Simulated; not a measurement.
**A plane-wave run on CoCu$_{2}$SnS$_{4}$**

Input file of the program:

```yaml
crystal:
  lattice:
    - [0.0, 5.527879, 0.0]
    - [5.527879, 0.0, 0.0]
    - [2.763939, 2.763939, -5.517833]
  atoms:
    - { symbol: Co, position: [0.0, 0.0, 0.0] }
    - { symbol: S, position: [0.3702, 0.3702, 0.7384] }
    - { symbol: S, position: [0.6298, 0.1086, 0.2616] }
    - { symbol: S, position: [0.8914, 0.8914, 0.7384] }
    - { symbol: S, position: [0.1086, 0.6298, 0.2616] }
    - { symbol: Sn, position: [0.5, 0.5, 0.0] }
    - { symbol: Cu, position: [0.75, 0.25, 0.5] }
    - { symbol: Cu, position: [0.25, 0.75, 0.5] }
  symmetry: { tolerance: 0.0003 }
kpoints:
  mp_grid: { grid: [7, 7, 7], shift: [0, 0, 0] }
  band_path:
    path:
      - [0.0, 0.0, 0.0]
      - [0.5, 0.5, 0.5]
      - [0.5, 0.5, 0.25]
      - [0.0, 0.5, 0.0]
      - [0.0, 0.0, 0.0]
      - [0.0, 0.0, -0.5]
      - [0.0, 0.37454443, -0.31272779]
      - [0.0, 0.62545557, 0.31272779]
      - [0.0, 0.0, 0.0]
      - [0.5, 0.5, 0.5]
      - [0.37454443, 0.62545557, 0.5]
    npoints: 6
magnetization:
  spin_polarized: false
scf:
  occupations: { method: fermi_dirac, width: 0.0398 }
  lower_state_search: "off"
  max_iter: 200
hamiltonian:
  pseudopotentials: { kind: paw }
  xc: pbe
basis:
  ecutwfc: 420
  fft_grid_basis: typed
output:
  forces: true
  stress: true
  eigenvalues: true
  bader: true
  populations: true
  elf: true
  write_potential: true
  volumetric_format: npy
  dos:
    e_range: [-12, 8]
    de: 0.05
    projected: { site_lists: { Co: [Co], Cu: [Cu], S: [S], Sn: [Sn] } }
checkpoint:
  read: saved_state
```

The run starts from an earlier solution of this cell. 

Excerpt of what it printed:

```
SCF iter   1: F=—  Δρ=1.12e-3  dr2=1.45e-3
SCF iter   2: F=—  Δρ=7.49e-4  dr2=4.83e-4
SCF iter   3: F=—  Δρ=5.21e-4  dr2=3.22e-4
SCF iter   4: F=—  Δρ=1.82e-4  dr2=6.00e-5
SCF iter   5: F=—  Δρ=1.62e-4  dr2=3.70e-5
SCF iter   6: F=—  Δρ=7.69e-5  dr2=9.89e-6
SCF iter   7: F=—  Δρ=1.64e-5  dr2=3.79e-7
SCF iter   8: F=—  Δρ=1.08e-5  dr2=1.87e-7
SCF iter   9: F=-28010.5220 eV  Δρ=3.21e-6  dr2=1.45e-8
Free energy (F): -28010.5220 eV
Harris-Foulkes:  -28010.5220 eV  (|F-HF|=1.10e-8)
Internal energy: -28010.4705 eV  (E = F + TS)
E sigma→0 (E₀):  -28010.4962 eV
Entropy (-TS):   -0.0515 eV (-6.442 meV/atom)
Fermi energy:    7.5819 eV
--- Forces (eV/Å), atoms counted from 1 ---
  atom   1  Co     0.0000     0.0000     0.0000
  atom   2  S     -0.6915    -0.6915    -0.2222
  atom   3  S     -0.6915     0.6915     0.2222
  atom   4  S      0.6915     0.6915    -0.2222
  atom   5  S      0.6915    -0.6915     0.2222
  atom   6  Sn     0.0000     0.0000     0.0000
  atom   7  Cu     0.0000     0.0000     0.0000
  atom   8  Cu     0.0000     0.0000     0.0000
--- Stress (GPa, compression-positive) ---
       -4.9866       0.0000       0.0000
        0.0000      -4.9866       0.0000
        0.0000       0.0000      -5.5882
  P = ⅓ Tr σ = -5.1871 GPa (-51.871 kbar)
--- Bader charges: 8 sites ---
  site symbol  charge [e]  shift [e]
     0     Co      0.6249     0.0056
     1      S     -0.7513     0.0020
     2      S     -0.7513     0.0020
     3      S     -0.7513     0.0020
     4      S     -0.7513     0.0020
     5     Sn      1.3254     0.0007
     6     Cu      0.5275     0.0008
     7     Cu      0.5275     0.0008
```

Origin: a known structure type with other elements, at an estimated volume, so it need not be a known compound. Caveats: no spin polarisation, so a magnetic state may lie lower.

Time and hardware: the run behind this (8 atoms in its input) took 2.4 min on one thread (processor not recorded). The program was a development build.
